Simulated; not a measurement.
# ZrTi₂O₆ (C2) at 3 levels of theory

One geometry, relaxed with PBE; plane waves with PAW potentials, scalar-relativistic. No spin polarisation. Gaps are the least over mesh and band path; pressure is positive in compression.

```xyz
9
Lattice="5.2007 -2.9063 0.0400 5.2007 2.9063 0.0400 -0.0723 0.0000 6.4880" Properties=species:S:1:pos:R:3 pbc="T T T"
Zr    5.2007    0.0182    0.0400
Ti    2.5743    1.4448    2.2135
Ti    7.7549    1.4448    4.3545
O     6.3485   -1.0862    1.1928
O     8.0901   -0.0336    3.3418
O     6.3067    1.1190    5.4024
O     3.9806   -1.0862    5.3752
O     2.2391   -0.0336    3.2262
O     4.0225    1.1190    1.1656
```

| level | cutoff (eV) | k mesh | gap (eV) | pressure (GPa) |
| --- | --- | --- | --- | --- |
| PBE | 420 | 6×6×4 | 3.67 | 0.0 |
| r2SCAN | 500 | 6×6×4 | 4.13 | -1.8 |
| PBEsol | 420 | 6×6×4 | 3.63 | -2.3 |

The structure comes from a generated guess; another structure or a mixture of phases may lie lower.

Timing: 4 of the runs behind this (inputs of 9 atoms) took 52 to 96 s of wall time each, on 4 threads of Intel Xeon 6975P-C (Granite Rapids). Among them: PBEsol single point, 52 s; PBE cell relaxation, 96 s. This isn't a like-for-like benchmark. The hosts were shared with other jobs. The program was a development build.
